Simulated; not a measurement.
# Hf/ZnO/Hf: conductance against the thickness of the layer

Aim: the conductance of Hf/ZnO/Hf junctions as the barrier thickens. Both electrodes are Hf hcp(0001); the barrier is ZnO wurtzite(0001) (whole bilayers). In the first transport cell, after relaxation, the nearest pair of electrode and barrier is Hf–O at 2.06 Å, along the normal, at the lower face and Hf–Zn at 2.97 Å, at a slant, at the upper one. All share a net of side 3.29 Å, which strains the lower electrode by +2.8 % and the barrier by +0.0 %, against typed lattice constants near PBE's. The first steps treat the bulk electrodes alone.

Calculated with an electronic-structure code; PBE DFT, plane waves, PAW files, in the first sound run; inputs show where later runs differ.

## 1. Set-up

It takes space group P6_3/mmc (No. 194, hexagonal). The conventional cell has a = 3.290 Å, b = 3.290 Å, c = 4.951 Å, α = 90.00°, β = 90.00°, γ = 120.00°. Nearest to Hf lie 12 Hf at 3.12 to 3.29 Å.

Coordinates:

```cif
data_structure
_symmetry_space_group_name_H-M 'P 1'
_symmetry_Int_Tables_number 1
_cell_length_a 3.2900
_cell_length_b 3.2900
_cell_length_c 4.9506
_cell_angle_alpha 90.000
_cell_angle_beta 90.000
_cell_angle_gamma 120.000
_cell_volume 46.41
loop_
_atom_site_label
_atom_site_type_symbol
_atom_site_fract_x
_atom_site_fract_y
_atom_site_fract_z
_atom_site_occupancy
Hf1 Hf 0.00000 0.00000 0.00000 1
Hf2 Hf 0.33333 0.66667 0.50000 1
```

## 2. Layer spacing of the electrode

The electrode is held to the junction's net and relaxed along the normal; its spacing is used for the ideal lead layers.

Input file input.yaml:

```yaml
crystal:
  lattice:
    - [3.29, 0.0, 0.0]
    - [-1.645, 2.8492235785, 0.0]
    - [0.0, 0.0, 4.950578125]
  atoms:
    - { symbol: Hf, position: [0.0, 0.0, 0.0] }
    - { symbol: Hf, position: [0.3333333333, 0.6666666667, 0.5] }
kpoints:
  mp_grid: { grid: [12, 12, 6] }
scf:
  occupations: { method: fermi_dirac, width: 0.1 }
  max_iter: 150
hamiltonian:
  xc: pbe
relax:
  f_tol: 0.01
  max_steps: 40
  cell: { fix: [a, b, angles] }
```

Command:

```console
$ dft run input.yaml --threads 4 --pin off --max-ram 10240MiB --backend cpu --events-out ev --progress --plain --runs-dir out
```

Numbers of over 12 decimals in the logs are rounded to 6 here.

The program printed:

```text
Engine: dft, aarch64-unknown-linux-gnu
Pseudopotentials: kind: paw
Pseudopotential: Hf, paw, valence charge 26, recommended cutoff 420 eV (normal), Hf.paw
Functional definition: PBE
  parameter kappa = 0.804
  parameter beta = 0.066725
  exchange = pbe_x(kappa = kappa, mu = beta*pi^2/3)
  correlation = pbe_c(beta = beta)
Crystal: 2 atoms, lattice volume = 46.406 Å³
Basis set: ecut = 420 eV, 929 PW (Γ), exchange–correlation on 48×48×72 points (8 copies of the dense FFT grid, shifted against one another)
Bands: 32, of which v1, the nominal top of the filled ones, is band 26 counted from 1 (25 counted from 0)
Symmetry: 24 space group operations
Space group: P63/mmc (ITA 194), of the structure as read, at distance tolerance 3.6e-5 Å
k-points: 76 of 864
Non-local potential: Hf, projectors of the file, l = 0: 3, l = 1: 2, l = 2: 2, l = 3: 3
PAW form: soft (Blöchl's): semilocal exchange-correlation on the pseudo side does not see the compensation charge
PAW one-centre angular grid: Hf, 590 points (default); XC on 64 Gauss nodes
Initial density: superposition of atomic densities (neutral atoms: chi_scale 0, normalization atom), corrected by the library's trained network
Initial wavefunctions: pseudopotential atomic-orbital guess
Functional: x = pbe(κ = 0.804, μ = 0.219515), c = pbe(β = 0.066725)
SCF iter   1: F=—  HF=-31442.710199 eV  |F-HF|=—  |Δ(HF+E_count)|=         —  Δρ=3.00e-3  dr2=2.29e-3  ethr=1.77e-3  ⟨swp⟩=4.4  Hψ=7921  notcnv=0
preconditioner: auto → Kerker (q_TF=auto, 2.781 Å⁻¹)  [metal: Δε(μ)=0.042 eV  Ē_g=17.553 eV  σ=0.100 eV  W_gap=0.10  n_scr=22 (ndim 8)  ℏωp=37.8 eV  f_vac=0.000  D(μ)=1.61/eV (n_scr^D=8)]
SCF iter   2: F=—  HF=-31442.710581 eV  |F-HF|=—  |Δ(HF+E_count)|=   3.82e-4  Δρ=1.86e-3  dr2=9.67e-4  ethr=4.41e-6  ⟨swp⟩=2.3  Hψ=4716  notcnv=0
SCF iter   3: F=—  HF=-31442.710753 eV  |F-HF|=—  |Δ(HF+E_count)|=   1.71e-4  Δρ=2.90e-4  dr2=3.86e-5  ethr=1.86e-6  ⟨swp⟩=2.3  Hψ=3291  notcnv=0
SCF iter   4: F=—  HF=-31442.710754 eV  |F-HF|=—  |Δ(HF+E_count)|=   1.22e-6  Δρ=1.41e-4  dr2=5.67e-6  ethr=7.42e-8  ⟨swp⟩=2.0  Hψ=4447  notcnv=0
SCF iter   5: F=—  HF=-31442.710750 eV  |F-HF|=—  |Δ(HF+E_count)|=   4.20e-6  Δρ=4.98e-5  dr2=6.74e-7  ethr=1.09e-8  ⟨swp⟩=2.6  Hψ=4880  notcnv=0
SCF iter   6: F=-31442.710750 eV  HF=-31442.710750 eV  |F-HF|=1.50e-8  |Δ(HF+E_count)|=   3.16e-7  Δρ=1.40e-5  dr2=5.70e-8  ethr=1.92e-10  ⟨swp⟩=5.4  Hψ=10565  notcnv=0
SCF 1 converged in 6 iterations: F = -31442.710750 eV  dr2 = 5.70e-8
  greatest PAW one-centre occupation: 0.998 electrons in one spin orbital (limit 2), on the Hf atom at site 1 (counted from 0), in its partial waves of l = 0
relax step   1: F+E_penalty+E_count = -31442.71075018 eV  Δ(F+E_penalty+E_count) = +0.000e0 eV  max|allowed force component| = 2.405e-16 eV/Å  Δτ_max = 0.0000 Å  P = -2.652 GPa  Ω = 46.406 Å³  fix = [a, b, alpha, beta, gamma]  reactions: a -4.565, b -4.565 GPa  (6 SCF iters, dr2 threshold 1.00e-7 eV, accepted)
Crystal: 2 atoms, lattice volume = 46.917 Å³
Initial density: handed on by an earlier stage of this run
Initial wavefunctions: those handed on with the density
iter 1 solved again at ethr=5.41e-8 eV; its pass at ethr=3.10e-3 eV (dr2=2.81e-5 eV) is discarded
SCF iter   1: F=—  HF=-31442.711075 eV  |F-HF|=—  |Δ(HF+E_count)|=         —  Δρ=4.21e-4  dr2=2.89e-5  ethr=5.41e-8  ⟨swp⟩=3.3  Hψ=13366  notcnv=0
preconditioner: auto → Kerker (q_TF=auto, 2.775 Å⁻¹)  [metal: Δε(μ)=0.038 eV  Ē_g=17.564 eV  σ=0.100 eV  W_gap=0.09  n_scr=22 (ndim 8)  ℏωp=37.6 eV  f_vac=0.000  D(μ)=1.65/eV (n_scr^D=10)]
SCF iter   2: F=—  HF=-31442.711087 eV  |F-HF|=—  |Δ(HF+E_count)|=   1.25e-5  Δρ=2.26e-4  dr2=1.15e-5  ethr=5.41e-8  ⟨swp⟩=2.0  Hψ=4145  notcnv=0
SCF iter   3: F=—  HF=-31442.711088 eV  |F-HF|=—  |Δ(HF+E_count)|=   3.59e-7  Δρ=9.29e-5  dr2=2.99e-6  ethr=2.21e-8  ⟨swp⟩=2.0  Hψ=3691  notcnv=0
SCF iter   4: F=—  HF=-31442.711087 eV  |F-HF|=—  |Δ(HF+E_count)|=   6.12e-7  Δρ=3.89e-5  dr2=6.13e-7  ethr=5.74e-9  ⟨swp⟩=2.0  Hψ=4411  notcnv=0
SCF iter   5: F=-31442.711087 eV  HF=-31442.711087 eV  |F-HF|=2.91e-8  |Δ(HF+E_count)|=   2.72e-7  Δρ=6.99e-6  dr2=2.42e-8  ethr=3.85e-10  ⟨swp⟩=4.7  Hψ=9341  notcnv=0
SCF 2 converged in 5 iterations: F = -31442.711087 eV  dr2 = 2.42e-8
relax step   2: F+E_penalty+E_count = -31442.71108683 eV  Δ(F+E_penalty+E_count) = -3.367e-4 eV  max|allowed force component| = 2.683e-16 eV/Å  Δτ_max = 0.0000 Å  P = -3.767 GPa  Ω = 46.917 Å³  energy of the carried Pulay correction = -1.302e-4 eV  fix = [a, b, alpha, beta, gamma]  reactions: a -5.219, b -5.219 GPa  (5 SCF iters, dr2 threshold 2.00e-7 eV, accepted)
Crystal: 2 atoms, lattice volume = 46.701 Å³
iter 1 solved again at ethr=8.53e-9 eV; its pass at ethr=3.10e-3 eV (dr2=4.44e-6 eV) is discarded
SCF iter   1: F=—  HF=-31442.711723 eV  |F-HF|=—  |Δ(HF+E_count)|=         —  Δρ=1.78e-4  dr2=4.95e-6  ethr=8.53e-9  ⟨swp⟩=3.3  Hψ=13042  notcnv=0
preconditioner: auto → Kerker (q_TF=auto, 2.778 Å⁻¹)  [metal: Δε(μ)=0.018 eV  Ē_g=17.556 eV  σ=0.100 eV  W_gap=0.04  n_scr=22 (ndim 8)  ℏωp=37.6 eV  f_vac=0.000  D(μ)=1.63/eV (n_scr^D=8)]
SCF iter   2: F=—  HF=-31442.711737 eV  |F-HF|=—  |Δ(HF+E_count)|=   1.40e-5  Δρ=9.68e-5  dr2=2.04e-6  ethr=8.53e-9  ⟨swp⟩=2.0  Hψ=4334  notcnv=0
SCF iter   3: F=—  HF=-31442.711737 eV  |F-HF|=—  |Δ(HF+E_count)|=   2.19e-7  Δρ=4.00e-5  dr2=5.38e-7  ethr=3.92e-9  ⟨swp⟩=2.0  Hψ=3603  notcnv=0
SCF iter   4: F=-31442.711737 eV  HF=-31442.711737 eV  |F-HF|=8.01e-8  |Δ(HF+E_count)|=   9.68e-8  Δρ=1.65e-5  dr2=1.03e-7  ethr=3.85e-10  ⟨swp⟩=5.0  Hψ=9718  notcnv=0
SCF 3 converged in 4 iterations: F = -31442.711737 eV  dr2 = 1.03e-7
relax step   3: F+E_penalty+E_count = -31442.71173689 eV  Δ(F+E_penalty+E_count) = -6.501e-4 eV  max|allowed force component| = 2.961e-16 eV/Å  Δτ_max = 0.0000 Å  P = -3.304 GPa  Ω = 46.701 Å³  energy of the carried Pulay correction = -7.523e-5 eV  fix = [a, b, alpha, beta, gamma]  reactions: a -4.948, b -4.948 GPa  (4 SCF iters, dr2 threshold 2.00e-7 eV, accepted)
Initial wavefunctions: pseudopotential atomic-orbital guess (no wavefunctions were taken with the density)
iter 1 solved again at ethr=5.10e-9 eV; its pass at ethr=3.10e-3 eV (dr2=2.65e-6 eV) is discarded
SCF iter   1: F=—  HF=-31442.711796 eV  |F-HF|=—  |Δ(HF+E_count)|=         —  Δρ=1.84e-5  dr2=1.05e-7  ethr=5.10e-9  ⟨swp⟩=4.0  Hψ=16500  notcnv=0
preconditioner: auto → Kerker (q_TF=auto, 2.778 Å⁻¹)  [metal: Δε(μ)=0.018 eV  Ē_g=17.559 eV  σ=0.100 eV  W_gap=0.04  n_scr=22 (ndim 8)  ℏωp=37.6 eV  f_vac=0.000  D(μ)=1.63/eV (n_scr^D=8)]
SCF iter   2: F=—  HF=-31442.711811 eV  |F-HF|=—  |Δ(HF+E_count)|=   1.49e-5  Δρ=1.21e-5  dr2=5.69e-8  ethr=2.03e-10  ⟨swp⟩=2.0  Hψ=3830  notcnv=0
SCF iter   3: F=—  HF=-31442.711811 eV  |F-HF|=—  |Δ(HF+E_count)|=   1.16e-8  Δρ=4.64e-6  dr2=1.14e-8  ethr=1.09e-10  ⟨swp⟩=2.0  Hψ=4407  notcnv=0
SCF iter   4: F=—  HF=-31442.711811 eV  |F-HF|=—  |Δ(HF+E_count)|=   2.06e-9  Δρ=1.84e-6  dr2=1.80e-9  ethr=2.19e-11  ⟨swp⟩=2.0  Hψ=4433  notcnv=0
SCF iter   5: F=—  HF=-31442.711811 eV  |F-HF|=—  |Δ(HF+E_count)|=  5.49e-10  Δρ=3.76e-7  dr2=1.03e-10  ethr=3.46e-12  ⟨swp⟩=2.1  Hψ=3907  notcnv=0
SCF iter   6: F=-31442.711811 eV  HF=-31442.711811 eV  |F-HF|=7.28e-12  |Δ(HF+E_count)|=  2.55e-11  Δρ=1.04e-7  dr2=5.80e-12  ethr=1.00e-12  ⟨swp⟩=6.5  Hψ=12247  notcnv=0
SCF 4 converged in 6 iterations: F = -31442.711811 eV  dr2 = 5.80e-12
relax step   4: F+E_penalty+E_count = -31442.71181052 eV  Δ(F+E_penalty+E_count) = -7.364e-5 eV  max|allowed force component| = 2.961e-16 eV/Å  Δτ_max = 0.0000 Å  P = -3.303 GPa  Ω = 46.701 Å³  fix = [a, b, alpha, beta, gamma]  reactions: a -4.948, b -4.948 GPa  stress off target by 1.37e-2 GPa on what of the cell is left free  SCF on the basis re-selected at this cell (its energy is not comparable with the rows above)  (6 SCF iters)
basis re-selected at this cell: Δ(F+E_penalty+E_count) = -7.364e-5 eV, ΔP = +0.000 GPa vs the last step (what re-selecting the basis moved, of the pressure what is left beyond the Pulay correction that the steps carried, after the strain that the cell walked since its last selection, with what the two solves' SCF thresholds leave and, on support functions, any second-order correction that the steps lacked; it is no m [...]
SCF converged after 6 iterations
Free energy (F): -31442.711811 eV
Harris-Foulkes:  -31442.711811 eV  (|F-HF|=7.28e-12)
Internal energy: -31442.655933 eV  (E = F + TS)
E sigma→0 (E₀):  -31442.683872 eV
Entropy (-TS):   -0.055878 eV (-27.939 meV/atom)
Fermi energy:    18.988128 eV
--- Per-component energies (eV) ---
  E_band       = 19.695728
  E_kinetic    = 845.340008
  E_local      = -10381.596261  (includes V_loc(G=0)·N_el)
  E_nonlocal   = -2489.038761
  E_hartree    = 4865.278232
  E_xc         = -599.158129
  E_vxc        = -530.963320  (∫ρ·V_xc dr)
  E_paw        = -13854.910001  (= ΣΔE_a)
  E_vpaw       = 2845.397498  (= ΣTr[D̂ρ^β])
  E_aug_tail   = -0.000003  (compensation charges beyond the density's cutoff)
  E_ewald      = -9828.571019
  E_smearing   = -0.055878  (= −TS)
  E_closure    = 0.000000  (closes the sum)
  Σ components = -31442.711811   (vs F -31442.711811, Δ=0.00e0)
--- Forces (eV/Å), atoms counted from 1 ---
  atom   1  Hf     0.00000000     0.00000000     0.00000000
  atom   2  Hf     0.00000000    -0.00000000     0.00000000
  max |Σ_I F_I| component: 0.00e0 eV/Å
--- Stress (GPa, compression-positive) ---
       -4.948174       0.000000       0.000000
        0.000000      -4.948174       0.000000
        0.000000       0.000000      -0.013728
  P = ⅓ Tr σ = -3.3034 GPa (-33.034 kbar)
--- Relaxed structure (3 steps of the walk, 3 accepted, 1 SCFs on fresh bases) ---
  F+E_penalty+E_count = -31442.71181052 eV   max|allowed force component| = 2.961e-16 eV/Å   (the final SCF, on the basis selected at the relaxed cell)
  cell:  # Å, volume = 46.7011 Å³
    - [3.290000, 0, 0.0]
    - [-1.645000, 2.849224, 0.0]
    - [0.0, 0.0, 4.982013]
  atoms:
    - { symbol: Hf, position: [9.251858539620026e-18, -5.0885221963063406e-17, 0.0] }
    - { symbol: Hf, position: [0.333333, 0.666667, 0.5] }
```

Run time: 5.6 s. Hardware: 4 threads of Arm Neoverse V1, shared host; peak memory 0.41 GiB; 21 s of CPU time.

Relaxation path:

```tsv
step	energy less that of the first step (eV)	largest force component (eV/Å)	pressure (GPa)	volume (Å³)
1	0.0000	0.0000	-2.65	46.41
2	-0.0003	0.0000	-3.77	46.92
3	-0.0010	0.0000	-3.30	46.70
4*	-0.0011	0.0000	-3.30	46.70
```

Relaxation steps marked * repeat the geometry before them on a plane-wave basis chosen anew for their cell, so energy and pressure can jump there.

The run keeps the 24 symmetry operations that it works with, so distortions that break them were not tested.

```tsv
conventional cell, symmetrised	before	after	change
a (Å)	3.290	3.290	+0.0 %
b (Å)	3.290	3.290	+0.0 %
c (Å)	4.951	4.982	+0.6 %
volume (Å³/atom)	23.20	23.35	+0.6 %
```

The relaxed structure:

```xyz
2
Lattice="3.2900 0.0000 0.0000 -1.6450 2.8492 0.0000 0.0000 0.0000 4.9820" Properties=species:S:1:pos:R:3 pbc="T T T"
Hf    0.0000    0.0000    0.0000
Hf    0.0000    1.8995    2.4910
```

Numbers from this step:

```
free energy  : -31442.7118 eV
Fermi energy : 18.99 eV
pressure     : -3.303 GPa
```

The cell grew by 0.6 % in volume.

[end of part 1 of 5]

[Logs are printed without paths, hosts, clocks, repeated set-up lines and the standing remarks that a program may print on its own settings, such as how far it seeks lower states.]

[Hosts, paths, dates, database ids (printed as entryN), source tags and the programs' standing remarks are cut or masked in the printed files.]
